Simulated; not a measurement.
Method: DFT PBE, scalar-relativistic, plane waves, PAW. All cells share a 420 eV cutoff and Γ-centred k meshes spaced at most about 0.3 Å⁻¹ (about 0.25 or finer for metals, 2π included). No spin polarisation.

All energies are static (0 K, no zero-point motion).

Two relaxed structures of Be3CdSe:

A.

```xyz
5
Lattice="4.1990 0.0000 0.0000 -2.0995 3.6364 0.0000 0.0000 0.0000 4.8465" Properties=species:S:1:pos:R:3 pbc="T T T"
Be    0.0000    2.4243    3.6361
Be    0.0000    2.4243    1.2105
Be    0.0000    0.0000    2.4233
Cd    0.0000    0.0000    0.0000
Se    2.0995    1.2121    2.4233
```

B.

```xyz
5
Lattice="3.1889 0.0000 0.0000 0.0000 3.1889 0.0000 0.0000 0.0000 7.1666" Properties=species:S:1:pos:R:3 pbc="T T T"
Be    1.5944    0.0000    1.8342
Be    0.0000    1.5944    1.8342
Be    0.0000    0.0000    3.6728
Cd    0.0000    0.0000    6.7974
Se    1.5944    1.5944    4.5532
```

Question: Which would you expect to be lower, and how large is the difference?

Answer: B is lower, by 141 meV/atom. A has space group P-6m2 (No. 187), 14.8 Å³/atom and no gap on its mesh; B has space group P4mm (No. 99), 14.6 Å³/atom and no gap. Counting Be or Cd atoms around Se (for each partner element, those within 1.25 times its shortest distance or 1.15 times the sum of covalent radii, where it is the nearest in units of that sum or under 1.3), A has Se 15 and B has Se 8. Even the lower one lies +0.38 eV/atom against the reference forms of the elements (uncorrected), so neither is stable at this level. In A, Be on a site of symmetry 3m has 2 Be at 2.42–2.43 Å, 3 Cd at 2.71 Å, 3 Se at 2.71 Å and 3 Be at 2.71 Å; Cd is surrounded by 2 Be at 2.42 Å and 6 Be at 2.71 Å; around Se lie 3 Be at 2.42 Å, 6 Be at 2.71 Å and 6 Cd at 3.43 Å; 1 more site not described. In B, around Be on a site of symmetry 2mm lie 4 Be at 2.25 Å, 2 Be at 2.43 Å, 2 Cd at 2.72 Å and 2 Se at 3.15 Å; Cd has 4 Be at 2.72 Å, 1 Be at 3.12 Å, 4 Se at 3.18 Å and 4 Cd at 3.19 Å; Se is surrounded by 4 Be at 2.42 Å, 4 Be at 3.15 Å, 4 Cd at 3.18 Å and 4 Se at 3.19 Å; 1 more site not described. Both come from invented guesses.

Cells relaxed within their symmetry can be saddle points.
